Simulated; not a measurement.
**Migration: Ag started in the widest void in zincblende CuCl, 65 atoms, charge +1**

All numbers below come from DFT, PBEsol, PAW, plane waves.

Command:

```sh
dft run in.yaml --threads 8 --pin off --max-ram 118750MiB --runs-dir r --events-out ev --progress --plain --backend cuda --devices 0, --max-vram 170GiB
```

The input less its lattice and atoms:

```yaml
crystal:
  symmetry: { detect: false }
kpoints:
  mp_grid: { grid: [1, 1, 1], shift: [0.25, 0.25, 0.25] }
hamiltonian:
  xc: pbesol
total_charge: 1
scf:
  occupations: { method: fermi_dirac, width: 0.01 }
neb:
  images: 5
  f_tol: 0.06
  max_iterations: 90
  relax_end_points: true
```

First end, relaxed:

```xyz
65
Lattice="10.5794 0.0000 0.0000 0.0000 10.5794 0.0000 0.0000 0.0000 10.5794" Properties=species:S:1:pos:R:3 pbc="T T T"
Cu    0.0345    0.0436    0.7221
Cu    0.0474    0.0551    4.5477
Cu    0.0684    5.4631   10.4908
Cu    0.0375    5.2979    5.2450
Cu    5.3387    0.0145    0.0439
Cu    5.0809   10.1644    5.0758
Cu    5.8623    5.1007   10.5082
Cu    5.5033    4.9343    5.9104
Cu    3.1416    3.1247   10.0346
Cu    2.0170    1.9649    4.5717
Cu    1.9646    8.7014    0.7056
Cu    3.4318    7.9081    5.3050
Cu    8.7210    1.9741    0.7007
Cu    7.4476    3.1195    5.8257
Cu    7.2848    7.1824    9.9384
Cu    8.7970    8.6623    4.5625
Cu    1.9390    0.0606    2.6129
Cu    2.5684    0.0887    8.0084
Cu    2.6174    5.2343    2.5483
Cu    1.8423    6.0857    8.6395
Cu    8.7741    0.0486    2.6023
Cu    8.0022   10.5344    7.9136
Cu    7.9896    5.3306    2.5712
Cu    6.9596    5.2531    8.0545
Cu    0.0610    1.9777    2.6161
Cu   10.4482    2.5591    7.8049
Cu    0.0264    8.7230    2.6106
Cu    0.1267    7.8726    7.9402
Cu    5.3408    2.6102    2.6338
Cu    5.5508    2.8833    7.6595
Cu    4.9528    8.2421    3.1610
Cu    5.3733    7.4214    8.1908
Cl    1.6227    1.6246    1.0185
Cl    1.2170    1.2058    6.5354
Cl    1.2418    6.6717    1.4170
Cl    1.4253    6.6438    6.4897
Cl    6.7024    1.2332    1.4051
Cl    6.6067    1.1418    6.5301
Cl    6.5244    6.6464    1.4005
Cl    6.6678    6.7742    6.4538
Cl    4.1314    4.0490    1.2387
Cl    3.8273    3.5275    6.2703
Cl    3.9558    9.4122    1.4589
Cl    4.0580    9.2793    6.8685
Cl    9.3956    4.0155    1.3352
Cl    9.2740    4.0941    6.6491
Cl    9.0434    9.0259    1.0393
Cl    9.4195    9.3111    6.5954
Cl    3.9760    1.1827    3.8082
Cl    4.1202    1.3226    9.1439
Cl    4.0742    6.3384    3.9384
Cl    3.6428    7.0901    9.5963
Cl    9.0556    1.6209    4.1814
Cl    9.3723    1.1905    9.2628
Cl    9.3861    6.6329    3.8338
Cl    9.2196    6.5073    9.0636
Cl    1.2278    3.9209    3.8009
Cl    1.2502    3.9497    9.1486
Cl    1.6101    9.0366    4.1776
Cl    1.1740    9.4081    9.2946
Cl    6.6069    4.0231    3.9099
Cl    6.9383    3.4971    9.3946
Cl    6.7816    9.3732    3.8160
Cl    6.5870    9.2510    9.2199
Ag    4.2603    4.9823    8.3638
```

The last end differs by the jump below and was relaxed too.

Atom 65 (Ag) jumps. The converged band:

| image | path length (Å) | energy (eV) | x of the mover (Å) | y (Å) | z (Å) |
| --- | --- | --- | --- | --- | --- |
| 0 | 0.00 | 0.000 | 4.260 | 4.982 | 8.364 |
| 1 | 0.83 | -0.003 | 4.102 | 4.995 | 8.094 |
| 2 | 1.67 | 0.069 | 4.031 | 5.356 | 7.708 |
| 3 | 2.50 | 0.155 | 3.867 | 5.809 | 7.177 |
| 4 | 3.16 | 0.113 | 3.679 | 6.028 | 6.856 |
| 5 | 3.82 | 0.060 | 3.557 | 6.145 | 6.600 |
| 6 | 4.48 | 0.030 | 3.459 | 6.210 | 6.413 |

Highest image (3):

```xyz
65
Lattice="10.5794 0.0000 0.0000 0.0000 10.5794 0.0000 0.0000 0.0000 10.5794" Properties=species:S:1:pos:R:3 pbc="T T T"
Cu    0.0287   10.5743    0.7832
Cu    0.0859   10.5574    4.6060
Cu    0.0246    5.4064   10.5126
Cu   10.5351    5.2244    5.2638
Cu    5.2813    0.0730    0.0483
Cu    5.2004   10.2870    5.1770
Cu    5.3499    5.4842   10.1114
Cu    5.7202    4.9545    5.6327
Cu    3.0634    2.9847   10.2046
Cu    2.0491    1.9394    4.5971
Cu    1.9573    8.6833    0.7890
Cu    3.8578    7.9177    5.2709
Cu    8.7421    1.9170    0.7628
Cu    7.4667    3.0454    5.8342
Cu    7.2686    7.2625    9.9850
Cu    8.7911    8.6221    4.6236
Cu    1.9546   10.5762    2.6803
Cu    2.5339    0.1386    8.0769
Cu    2.5468    5.1673    2.5332
Cu    1.7348    6.0648    8.7159
Cu    8.7598   10.5768    2.6551
Cu    8.0084    0.0271    7.8925
Cu    8.0212    5.3445    2.5444
Cu    6.7940    5.4239    7.9732
Cu    0.0593    1.9050    2.6746
Cu   10.4832    2.5615    7.8495
Cu    0.0475    8.6964    2.6839
Cu    0.0624    7.8776    8.0611
Cu    5.2864    2.5807    2.5720
Cu    5.4402    3.2330    7.6342
Cu    5.1794    8.0586    2.9264
Cu    5.4570    7.6103    8.1556
Cl    1.6261    1.5628    1.0762
Cl    1.2190    1.1974    6.5569
Cl    1.2213    6.6417    1.4194
Cl    1.2790    6.5977    6.5615
Cl    6.7083    1.2076    1.4120
Cl    6.5269    1.1763    6.6066
Cl    6.4978    6.5835    1.3929
Cl    6.7864    6.8719    6.3397
Cl    4.0953    4.0594    1.2710
Cl    3.8883    3.5278    6.1098
Cl    3.9936    9.3513    1.4314
Cl    4.0655    9.3008    6.8961
Cl    9.3997    3.9709    1.3501
Cl    9.2392    4.0527    6.7048
Cl    9.0531    8.9738    1.0932
Cl    9.4245    9.3188    6.6399
Cl    3.9819    1.1298    3.7989
Cl    4.1118    1.3475    9.1338
Cl    4.0929    6.3099    3.8729
Cl    3.6966    6.9253    9.5956
Cl    9.0748    1.5436    4.2549
Cl    9.3577    1.2080    9.2954
Cl    9.3974    6.6169    3.8413
Cl    9.1671    6.4835    9.1192
Cl    1.1981    3.8841    3.8419
Cl    1.2789    3.9093    9.2007
Cl    1.6660    8.9659    4.2391
Cl    1.2084    9.3731    9.3423
Cl    6.7001    3.9145    3.8343
Cl    6.6574    3.7683    9.4141
Cl    6.7818    9.3501    3.8500
Cl    6.6118    9.3107    9.2501
Ag    3.8673    5.8091    7.1773
```

What are the barriers forward and back?

0.155 eV forward and 0.125 eV back, at the single k point (¼, ¼, ¼) without its symmetry partners and without charge corrections. The two differ because the ends are different sites or relaxed into different distortions; from the lower end the barrier is the larger one. The one k point singles out an axis, so the ends can be distorted along it and jumps that symmetry makes equal can differ. The highest image climbed; that it is a first-order saddle isn't proved.

Time: 51 s of wall time on one NVIDIA GB200 with 8 processor threads, on a host shared with other runs; peak host memory 2.9 GiB.
